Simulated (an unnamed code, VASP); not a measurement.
**One calculation of Bi4Se3, two programs**

File INCAR:

```
SYSTEM = Bi4Se3
PREC = Accurate
ENCUT = 520
EDIFF = 1E-6
ISMEAR = 0
SIGMA = 0.1
LREAL = .False.
LASPH = .True.
NELM = 100
ALGO = Normal
ISIF = 2
LWAVE = .False.
LCHARG = .False.
GGA = PE
NBANDS = 48
```

File KPOINTS:

```
regular mesh
0
Gamma
  3 3 2
  0 0 0
```

The input POSCAR:

```
Bi4Se3
1.0
    5.9982584900      0.0000000000      0.0000000000
   -2.9991292400      5.1946442300      0.0000000000
    0.0000000000      0.0000000000      8.0231849000
Bi Se
4 3
Direct
    0.3333333300      0.6666666700      0.8326376400
    0.6666666700      0.3333333300      0.8326376400
    0.6666666700      0.3333333300      0.1673623600
    0.3333333300      0.6666666700      0.1673623600
    0.5000000000      0.0000000000      0.0000000000
    0.0000000000      0.5000000000      0.0000000000
    0.5000000000      0.5000000000      0.0000000000
```

Input for the unnamed code:

```yaml
crystal:
  lattice:
    - [5.99825849, 0.0, 0.0]
    - [-2.99912924, 5.19464423, 0.0]
    - [0.0, 0.0, 8.0231849]
  atoms:
    - { symbol: Bi, position: [0.33333333, 0.66666667, 0.83263764] }
    - { symbol: Bi, position: [0.66666667, 0.33333333, 0.83263764] }
    - { symbol: Bi, position: [0.66666667, 0.33333333, 0.16736236] }
    - { symbol: Bi, position: [0.33333333, 0.66666667, 0.16736236] }
    - { symbol: Se, position: [0.5, 0.0, 0.0] }
    - { symbol: Se, position: [0.0, 0.5, 0.0] }
    - { symbol: Se, position: [0.5, 0.5, 0.0] }
basis:
  ecutwfc: 420
kpoints:
  mp_grid: { grid: [3, 3, 2] }
hamiltonian:
  xc: pbe
scf:
  occupations: { method: gaussian, width: 0.1 }
  lower_state_search: "off"
output:
  forces: true
  stress: true
  eigenvalues: true
```

Alike in both runs: task single point; functional PBE; k mesh 3 × 3 × 2; occupations gaussian, width 0.1 eV; no spin polarisation.

|  | VASP | unnamed code |
| --- | --- | --- |
| version | VASP 6.6.1 | unnamed code |
| potentials or method | VASP PAW PBE potentials, release 64 (Bi_d, Se) | scalar-relativistic, plane waves, PAW |
| plane-wave cutoff (eV) | 520 | 420 |
| valence electrons in the cell | 78 | 108 |

The unnamed code gave:

| Quantity | Value |
| --- | --- |
| gap on the k mesh at the Fermi level (eV) | none |
| rms of the force components (eV/Å) | 11.182 |

Problem. What did VASP give for the same quantities?

Solution. gap on the k mesh at the Fermi level (eV): none; rms of the force components (eV/Å): 11.132.

Atom by atom the forces differ by 0.050 eV/Å (rms over components). A gap of «none» marks a metal or a gap that the smearing closes. The two sets of potentials don't hold the same shells in valence.

Caveats: the k mesh is coarse (spacing up to 0.40 Å⁻¹), so the values aren't converged; spin-orbit coupling is left out, which moves the levels of the heavy elements; forces of over 1 eV/Å show positions far from the minimum, so gaps and moduli don't describe the material at rest.

Cost of the runs:

- unnamed code: 6.8 s of wall time on 1 thread of an Arm Neoverse V2, started by `dft run input.yaml --threads 1 --pin off --max-ram 2560MiB --backend cpu --events-out ev --progress --plain --runs-dir out`.

Each run was timed once on a shared host, so it is rough. A run may also have computed things that aren't shown. The unnamed code was a development build. These times show the scale of the cost.
